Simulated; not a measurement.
## Si₂N₂O under strain — field gradients at the nuclei

The cell is a refined structure from the COD, relaxed with PBE at fixed cell and then changed (z compressed by 3 %, ions relaxed).

```xyz
10
Lattice="4.4345 -2.7465 0.0000 4.4345 2.7465 0.0000 0.0000 0.0000 4.7035" Properties=species:S:1:pos:R:3 pbc="T T T"
Si    1.5390    0.8552    1.2945
Si    7.3300   -0.8552    3.6463
Si    7.3300    0.8552    1.2945
Si    1.5390   -0.8552    3.6463
N     1.8555    0.6995    2.9668
N     7.0135   -0.6995    0.6150
N     7.0135    0.6995    2.9668
N     1.8555   -0.6995    0.6150
O     4.4345   -1.4615    0.9597
O     4.4345    1.4615    3.3114
```

Atoms are numbered from 1 in the order listed; like atoms form one site, named after its first atom.

Level of theory: DFT, PBE, plane waves and PAW, scalar-relativistic, 420 eV cutoff, Γ-centred 7×7×6 k-points, Fermi–Dirac smearing 0.02 eV.

V_zz is the principal component of the electric field gradient with the largest magnitude, η = (V_xx − V_yy)/V_zz and C_Q = eQV_zz/h.

14N: I = 1, Q = 20.44 mb; ¹⁷O: I = 5/2, Q = -25.58 mb. Nuclear quadrupole moments: year-2017 set (Pyykkö).

Problem. What field gradients does the calculation give at each kind of site?

Solution. 

```tsv
site	atoms (order as listed)	first shell	V_xx, V_yy, V_zz (10²¹ V/m²)	η	C_Q (MHz)
Si	1, 2, 3, 4	1 O at 1.63 Å, 3 N at 1.71–1.73 Å	-0.013, -0.73, 0.74	0.97	–
N	5, 6, 7, 8	3 Si at 1.71–1.73 Å	1.76, 2.67, -4.43	0.20	-2.19
O	9, 10	2 Si at 1.63 Å, angle 141°	-3.70, -4.88, 8.58	0.14	-5.30
```

At N V_zz stands upright on the plane through its three neighbours (within 2°). At O V_zz runs parallel to the line that joins its two neighbours (within 1°).

Si has no stable isotope with a ground-state quadrupole moment in the table, so no C_Q is given.

At this changed cell the PBE pressure is 8 GPa. Where η is near 1 the sign of V_zz means little.

The relaxation (6 steps) took 24 s of wall time (87 s of CPU time) and 0.59 GiB at its peak, on 4 threads of Intel Xeon Platinum 8488C (Sapphire Rapids) (x86_64; 16 cores open to the job, memory cap 8.0 GiB, no GPU), a shared host with a load of 0.5 a core.
